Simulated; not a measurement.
**SiF4 (Cmmm) at 2 levels of theory**

One geometry, relaxed with PBE; plane waves with PAW potentials, scalar-relativistic. No spin polarisation. Gaps are the least over mesh and band path; pressure is positive in compression.

```cif
data_structure
_symmetry_space_group_name_H-M 'Cmmm'
_symmetry_Int_Tables_number 65
_cell_length_a 6.8315
_cell_length_b 7.5802
_cell_length_c 2.7976
_cell_angle_alpha 90.000
_cell_angle_beta 90.000
_cell_angle_gamma 90.000
_cell_volume 144.87
loop_
_atom_site_label
_atom_site_type_symbol
_atom_site_symmetry_multiplicity
_atom_site_Wyckoff_symbol
_atom_site_fract_x
_atom_site_fract_y
_atom_site_fract_z
_atom_site_occupancy
Si1 Si 2 a 0.00000 0.00000 0.00000 1
F1 F 4 i 0.50000 0.71124 0.00000 1
F2 F 4 h 0.17162 0.00000 0.50000 1
```

```
level  cutoff (eV)  k mesh  gap (eV)  pressure (GPa)
  PBE          420   6×6×8      6.74             0.0
```

Q: What comes out on the same cell with r2SCAN?

A:
```csv
level,cutoff (eV),k mesh,gap (eV),pressure (GPa)
r2SCAN,500,6×6×8,7.77,-4.5
```

The cell holds layers, chains or molecules and no dispersion correction was added, so their binding is poorly described.

It was reached by relaxing an invented guess, and it needn't be the stable form of this composition.

Wall times with 5 atoms in the input, where recorded: PBE single point, 47 s; r2SCAN single point, 73 s; PBE cell relaxation, 2.2 min. They ran on one thread of Arm Neoverse V2. The times give a sense of scale, and aren't a controlled comparison. The hosts were shared with other jobs. The program was a development build.
